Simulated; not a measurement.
Put Te2Pb in P4/mmm (No. 123): Te on 2f; Pb on 1b. Recipe of this trial structure of Te2Pb: Pb between sheets of the Te type, stage 1 (sites filled 1 of 2). A sheet's type names the database crystal that the layer was cut from.

These are results of an electronic-structure code, DFT PBE, scalar-relativistic, plane waves, PAW, not measurements. Cutoff 420 eV, Γ-centred mesh, Gaussian smearing, no spin polarisation.

Energies over the elements count from the elements' standard structures at the same level, with no fitted energy shifts.

Question: Predict the relaxed structure.

Answer:

Space group P4/mmm (No. 123). a = 4.824 Å, b = 4.824 Å, c = 4.674 Å, α = 90.00°, β = 90.00°, γ = 90.00°
```json
{"atom": "Te", "site": "2f", "symmetry": "mmm.", "x": "0.0000", "y": "0.5000", "z": "0.0000"}
{"atom": "Pb", "site": "1b", "symmetry": "4/mmm", "x": "0.0000", "y": "0.0000", "z": "0.5000"}
```

Te is surrounded by 4 Pb at 3.36 Å and 4 Te at 3.41 Å; around Pb lie 8 Te at 3.36 Å. Another local minimum with the same sites may exist.

Question: Where does its energy lie, and is it a metal?

Answer: The formation energy is −0.07 eV/atom. The gap on the 10×10×10 mesh of the 3-atom cell is 0 eV (a metal). A negative formation energy is needed for stability but isn't enough: competing phases decide.

The last run used Gaussian smearing of 0.10 eV. Spin–orbit coupling, which can matter for Pb and Te, is left out. The reference form of Te is held partly by dispersion forces, which this level lacks. A structure relaxed within its symmetry needn't be a true minimum.

Wall times with 3 atoms in the input, where recorded: PBE single point, 4.3 s; PBE cell relaxation (2 runs), 50 s to 2.5 min each. They ran on one thread of Arm Neoverse N1. Launch command: `dft run input.yaml --threads 1 --pin off --max-ram 2560MiB --backend cpu --events-out ev --progress --plain --runs-dir out`. The times give a sense of scale, and aren't a controlled comparison. The hosts were shared, so the times are rough. The program was a development build.
